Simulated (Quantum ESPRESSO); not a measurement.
**Magnetic state of FeGe from several starts**

Aim: find out which collinear order of FeGe costs least.

Program: Quantum ESPRESSO 7.5. Level of theory: PBE; plane waves with GBRV 1.5 PBE potentials, no spin-orbit coupling. Results are calculated unless marked as measured.

**1. The structure**

Symmetry: P6/mmm, No. 191, hexagonal system. Conventional cell: a = 4.998 Å, b = 4.998 Å, c = 4.116 Å, α = 90.00°, β = 90.00°, γ = 120.00°. Nearest to Fe lie 4 Fe at 2.50 Å and 6 Ge at 2.50 to 2.51 Å. Nearest to Ge lie 6 Fe at 2.50 Å. Ge has 6 Fe at 2.51 Å nearest. Farther neighbours are not listed.

The cell comes from Materials Project 2023-11-01, a database of computed structures, and need not be the stable phase.

**2. Start 1: ferro +++**

The signs are those of the starting moments on the seeded atoms, the atoms that are given a moment.

pw.in

```
&CONTROL
  calculation = 'scf'
  prefix = 'pwscf'
  outdir = './tmp'
  pseudo_dir = './pseudo'
  disk_io = 'nowf'
/
&SYSTEM
  ibrav = 0
  celldm(1) = 8
  nat = 6
  ntyp = 2
  ecutwfc = 40
  ecutrho = 280
  nbnd = 61
  occupations = 'smearing'
  smearing = 'fd'
  degauss = 0.00734986
  nspin = 2
  starting_magnetization(1) = 0.175
  starting_magnetization(2) = 0
/
&ELECTRONS
  conv_thr = 1.2d-08
  electron_maxstep = 150
  mixing_beta = 0.3
/
ATOMIC_SPECIES
Fe     55.8450 fe_pbe_v1.5.uspp.F.UPF
Ge     72.6300 ge_pbe_v1.4.uspp.F.UPF
CELL_PARAMETERS alat
   1.1805124618065    0.0000000000000    0.0000000000000
  -0.5902562309033    1.0223537814049    0.0000000000000
   0.0000000000000    0.0000000000000    0.9722077182275
ATOMIC_POSITIONS crystal
Fe      0.5000000000    0.0000000000    0.0000000000
Fe      0.5000000000    0.5000000000    0.0000000000
Fe      0.0000000000    0.5000000000    0.0000000000
Ge      0.0000000000    0.0000000000    0.0000000000
Ge      0.3333333300    0.6666666700    0.5000000000
Ge      0.6666666700    0.3333333300    0.5000000000
K_POINTS automatic
8 8 8 0 0 0
```

On the command line:

```
OMP_NUM_THREADS=1 mpirun -n 4 pw.x -nk 4 -in pw.in > pw.out
```

What it wrote:

```text
Program PWSCF v.7.5 starts

     Message from routine setup:
     using ibrav=0 with symmetry is DISCOURAGED, use correct ibrav instead

     K-points division:     npool     =       4
     Subspace diagonalization in iterative solution of the eigenvalue problem:

     G-vector sticks info
     --------------------
     sticks:   dense  smooth     PW     G-vecs:    dense   smooth      PW
     Sum        1723     979    295                47519    20533    3383

     Using Slab Decomposition

     bravais-lattice index     =            0
     lattice parameter (alat)  =       8.0000  a.u.
     unit-cell volume          =     600.7597 (a.u.)^3
     number of atoms/cell      =            6
     number of atomic types    =            2
     number of electrons       =        90.00
     number of Kohn-Sham states=           61
     kinetic-energy cutoff     =      40.0000  Ry
     charge density cutoff     =     280.0000  Ry
     scf convergence threshold =      1.2E-08
     mixing beta               =       0.3000
     number of iterations used =            8  plain     mixing
     Exchange-correlation=  SLA  PW   PBX  PBC
                           (   1   4   3   4   0   0   0)

     celldm(1)=   8.000000  celldm(2)=   0.000000  celldm(3)=   0.000000
     celldm(4)=   0.000000  celldm(5)=   0.000000  celldm(6)=   0.000000

     crystal axes: (cart. coord. in units of alat)
               a(1) = (   1.180512   0.000000   0.000000 )
               a(2) = (  -0.590256   1.022354   0.000000 )
               a(3) = (   0.000000   0.000000   0.972208 )

     reciprocal axes: (cart. coord. in units 2 pi/alat)
               b(1) = (  0.847090  0.489067 -0.000000 )
               b(2) = (  0.000000  0.978135  0.000000 )
               b(3) = (  0.000000 -0.000000  1.028587 )

     PseudoPot. # 1 for Fe read from file:
     fe_pbe_v1.5.uspp.F.UPF
     Pseudo is Ultrasoft + core correction, Zval = 16.0
     Generated by new atomic code, or converted to UPF format
     Using radial grid of  861 points,  6 beta functions with:
                l(1) =   0
                l(2) =   0
                l(3) =   1
                l(4) =   1
                l(5) =   2
                l(6) =   2
     Q(r) pseudized with  8 coefficients,  rinner =    1.000   1.000   1.000
                                                       1.000   1.000

     PseudoPot. # 2 for Ge read from file:
     ge_pbe_v1.4.uspp.F.UPF
     Pseudo is Ultrasoft + core correction, Zval = 14.0
     Generated by new atomic code, or converted to UPF format
     Using radial grid of  873 points,  6 beta functions with:
                l(1) =   0
                l(2) =   0
                l(3) =   1
                l(4) =   1
                l(5) =   2
                l(6) =   2
     Q(r) pseudized with  8 coefficients,  rinner =    1.400   1.400   1.400
                                                       1.400   1.400

     atomic species   valence    mass     pseudopotential
     Fe               16.00    55.84500     Fe( 1.00)
     Ge               14.00    72.63000     Ge( 1.00)

     Starting magnetic structure
     atomic species   magnetization
     Fe              0.175
     Ge              0.000

     24 Sym. Ops., with inversion, found

   Cartesian axes

     site n.     atom                  positions (alat units)
         1        Fe     tau(   1) = (   0.5902562   0.0000000   0.0000000  )
         2        Fe     tau(   2) = (   0.2951281   0.5111769   0.0000000  )
         3        Fe     tau(   3) = (  -0.2951281   0.5111769   0.0000000  )
         4        Ge     tau(   4) = (   0.0000000   0.0000000   0.0000000  )
         5        Ge     tau(   5) = (  -0.0000000   0.6815692   0.4861039  )
         6        Ge     tau(   6) = (   0.5902562   0.3407846   0.4861039  )

     number of k points=    50  Fermi-Dirac smearing, width (Ry)=  0.0073
                       cart. coord. in units 2pi/alat
        k(    1) = (   0.0000000   0.0000000   0.0000000), wk =   0.0019531
        k(    2) = (   0.0000000   0.0000000   0.1285733), wk =   0.0039062
        k(    3) = (   0.0000000   0.0000000   0.2571467), wk =   0.0039062
        k(    4) = (   0.0000000   0.0000000   0.3857200), wk =   0.0039062
        k(    5) = (   0.0000000   0.0000000  -0.5142934), wk =   0.0019531
        [... 45 further k-points ...]

     Dense  grid:    47519 G-vectors     FFT dimensions: (  54,  54,  45)

     Smooth grid:    20533 G-vectors     FFT dimensions: (  40,  40,  32)

     Check: negative core charge=   -0.000030
     Generating pointlists ...
     new r_m :   0.2435 (alat units)  1.9478 (a.u.) for type    1
     new r_m :   0.2435 (alat units)  1.9478 (a.u.) for type    2

     Initial potential from superposition of free atoms

     starting charge      86.9974, renormalised to      90.0000
     Starting wfcs are   66 randomized atomic wfcs

     Self-consistent Calculation

     iteration #  1     ecut=    40.00 Ry     beta= 0.30
     Davidson diagonalization with overlap
     ethr =  1.00E-02,  avg # of iterations =  4.6

     total energy              =   -1391.50777387 Ry
     estimated scf accuracy    <       3.69707786 Ry

     total magnetization       =     4.65 Bohr mag/cell
     absolute magnetization    =     5.33 Bohr mag/cell

     iteration #  2     ecut=    40.00 Ry     beta= 0.30
     Davidson diagonalization with overlap
     ethr =  4.11E-03,  avg # of iterations =  2.1

     total energy              =   -1391.69999478 Ry
     estimated scf accuracy    <       2.77723391 Ry

     total magnetization       =     5.62 Bohr mag/cell
     absolute magnetization    =     6.24 Bohr mag/cell

     iteration #  3     ecut=    40.00 Ry     beta= 0.30
     Davidson diagonalization with overlap
     ethr =  3.09E-03,  avg # of iterations =  2.0

     total energy              =   -1391.97129571 Ry
     estimated scf accuracy    <       0.41295379 Ry

     total magnetization       =     5.06 Bohr mag/cell
     absolute magnetization    =     5.89 Bohr mag/cell

     [... further iterations left out ...]

     iteration # 12     ecut=    40.00 Ry     beta= 0.30
     Davidson diagonalization with overlap
     ethr =  4.18E-09,  avg # of iterations =  1.9

     total energy              =   -1392.04233970 Ry
     estimated scf accuracy    <       0.00000064 Ry

     total magnetization       =     4.42 Bohr mag/cell
     absolute magnetization    =     5.21 Bohr mag/cell

     iteration # 13     ecut=    40.00 Ry     beta= 0.30
     Davidson diagonalization with overlap
     ethr =  7.10E-10,  avg # of iterations =  2.8

     total energy              =   -1392.04234112 Ry
     estimated scf accuracy    <       0.00000012 Ry

     total magnetization       =     4.41 Bohr mag/cell
     absolute magnetization    =     5.20 Bohr mag/cell

     iteration # 14     ecut=    40.00 Ry     beta= 0.30
     Davidson diagonalization with overlap
     ethr =  1.35E-10,  avg # of iterations =  2.5

     total energy              =   -1392.04234139 Ry
     estimated scf accuracy    <       0.00000002 Ry

     total magnetization       =     4.41 Bohr mag/cell
     absolute magnetization    =     5.21 Bohr mag/cell

     iteration # 15     ecut=    40.00 Ry     beta= 0.30
     Davidson diagonalization with overlap
     ethr =  1.84E-11,  avg # of iterations =  2.4

     Magnetic moment per site  (integrated on atomic sphere of radius R)
     atom   1 (R=0.243)  charge= 14.5660  magn=  1.5780
     atom   2 (R=0.243)  charge= 14.5660  magn=  1.5780
     atom   3 (R=0.243)  charge= 14.5660  magn=  1.5780
     atom   4 (R=0.243)  charge= 11.8854  magn= -0.0774
     atom   5 (R=0.243)  charge= 11.9043  magn= -0.0518
     atom   6 (R=0.243)  charge= 11.9043  magn= -0.0518

     End of self-consistent calculation

     Number of k-points >= 100: set verbosity='high' to print the bands.

     the Fermi energy is    14.1462 ev

!    total energy              =   -1392.04234149 Ry
     estimated scf accuracy    <          7.7E-09 Ry
     smearing contrib. (-TS)   =      -0.01266282 Ry
     internal energy E=F+TS    =   -1392.02967866 Ry

     The total energy is F=E-TS. E is the sum of the following terms:
     one-electron contribution =    -813.15003433 Ry
     hartree contribution      =     475.11960528 Ry
     xc contribution           =    -262.72716520 Ry
     ewald contribution        =    -791.27208442 Ry

     total magnetization       =     4.41 Bohr mag/cell
     absolute magnetization    =     5.20 Bohr mag/cell

     convergence has been achieved in  15 iterations

=------------------------------------------------------------------------------=
   JOB DONE.
=------------------------------------------------------------------------------=
```

The job ended after 89 s (4 MPI ranks of Arm Neoverse V2, shared host; peak memory 0.72 GiB).

Spin moment in the atom's sphere by atom:

```csv
atom,spin moment in the atom's sphere (μB)
Fe1,1.58
Fe2,1.58
Fe3,1.58
Ge4,-0.08
Ge5,-0.05
Ge6,-0.05
```

Read from the output:

* smearing term TS: 0.1723 eV
* magnetization: 4.41 μB
* absolute magnetization: 5.204 μB
* final state: ferromagnetic

Spin density in the ab plane at fractional z = 0.000, with atoms of Fe and Ge within 0.2 Å of it.

Ten even steps from '0' (0.0 e/Å³) to '9' (3.0 e/Å³), each cell a mean:
```
00000165100000
00000010000000
00000000000000
00000000000000
10000000100000
74000036400002
92000179200017
30000132000013
00000000000000
00000000000000
00000000000000
00000003200000
00000169400000
```
Columns run along a (5.0 Å), rows up along b (5.0 Å). Atoms in or near the plane, at fractional coordinates: Fe at (0.50, 0.00), Fe at (0.50, 0.50), Fe at (0.00, 0.50), Ge at (0.00, 0.00).

Valence density in the ab plane at fractional z = 0.000, with atoms of Fe and Ge within 0.2 Å of it. It is the smooth field of the valence electrons, not physical close to the nuclei.

Values in e/Å³, 13 rows by 14 columns, each cell a mean:
```
19  2  1  0  1  7 20 17  4  1  0  1  4 22
 1  1  0  0  1  3  5  2  1  0  0  1  2  3
 0  0  0  0  0  1  1  0  0  0  0  0  1  1
 1  1  1  0  0  0  0  1  1  1  0  0  0  0
 4  4  1  0  0  0  1  4  4  1  0  0  0  1
20 14  2  0  0  2 10 19 14  2  0  0  1 10
21  9  1  0  1  5 20 21 10  1  0  1  5 21
 8  2  0  0  1  5 12  8  2  0  0  1  5 13
 1  0  0  0  1  1  2  1  0  0  0  1  1  2
 0  0  0  0  0  0  0  0  0  0  0  0  0  0
 1  1  1  0  0  0  1  1  2  1  0  0  0  0
 9  6  1  0  0  1  4 11 10  2  0  0  1  2
43 11  1  0  0  3 17 22 14  2  0  0  2 19
```
Columns run along a (5.0 Å), rows up along b (5.0 Å). Atoms in or near the plane, at fractional coordinates: Fe at (0.50, 0.00), Fe at (0.50, 0.50), Fe at (0.00, 0.50), Ge at (0.00, 0.00).

(Continued in part 2 of 2.)

[Logs and program files are shortened in this print: banners, set-up blocks, solver, clock and traceback lines can be left out without a mark of their own.]

[Logs are printed without paths, hosts, clocks, repeated set-up lines and the standing remarks that a program may print on its own settings, such as how far it seeks lower states.]

[Hosts, paths, dates, database ids (printed as entryN), source tags and the programs' standing remarks are cut or masked in the printed files.]

[Where a cell is said to come from a database of computed structures, the database is the Materials Project.]
